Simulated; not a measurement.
What a trial cell of SrTaBe4 relaxes into

Theory: DFT PBE, scalar-relativistic, plane waves, PAW. Cutoff 420 eV, Γ-centred k mesh, Gaussian smearing, no spin polarisation in the final step.

A relaxed cell is given with its space group left out.

```yaml
crystal:
  lattice:
    - [-3.57472, 3.57472, 5.02209]
    - [3.57472, -3.57472, 5.02209]
    - [3.57472, 3.57472, -5.02209]
  atoms:
    - { symbol: Sr, position: [0.75000, 0.25000, 0.50000] }
    - { symbol: Sr, position: [0.00000, 0.00000, 0.00000] }
    - { symbol: Ta, position: [0.25000, 0.75000, 0.50000] }
    - { symbol: Ta, position: [0.50000, 0.50000, 0.00000] }
    - { symbol: Be, position: [0.14604, 0.28221, 0.86383] }
    - { symbol: Be, position: [0.03221, 0.66839, 0.63617] }
    - { symbol: Be, position: [0.41839, 0.28221, 0.13617] }
    - { symbol: Be, position: [0.03221, 0.39604, 0.36383] }
    - { symbol: Be, position: [0.60396, 0.96779, 0.63617] }
    - { symbol: Be, position: [0.71779, 0.85396, 0.13617] }
    - { symbol: Be, position: [0.33161, 0.96779, 0.36383] }
    - { symbol: Be, position: [0.71779, 0.58161, 0.86383] }
```

The zero of energy is the elements' standard structures at the same level; no fitted shifts are applied.

(1) What space group does it have?

(2) How far does it lie from the elements in energy?

(3) Is it a metal?

## Answers

(1) I4_1/amd (No. 141). Conventional cell: a = 7.149 Å, c = 10.044 Å. Around Sr lie 4 Be at 2.62 Å and 4 Be at 3.00 Å; Ta has 4 Be at 2.39 Å; Be is coordinated by 1 Be at 1.95 Å.

(2) 1.79 eV/atom.

(3) Yes, bands cross the Fermi level on the 8×8×8 mesh.

The final run used a 8×8×8 mesh on its 12-atom cell and 0.10 eV smearing. The k mesh leaves about 4 meV/atom of noise in metals. Spin–orbit coupling is left out. The cell came from a trial start, so SrTaBe4 may not exist in this structure.

Cost: 3 runs of about 4.1 core-minutes in all, on Arm Neoverse V2 (shared hosts).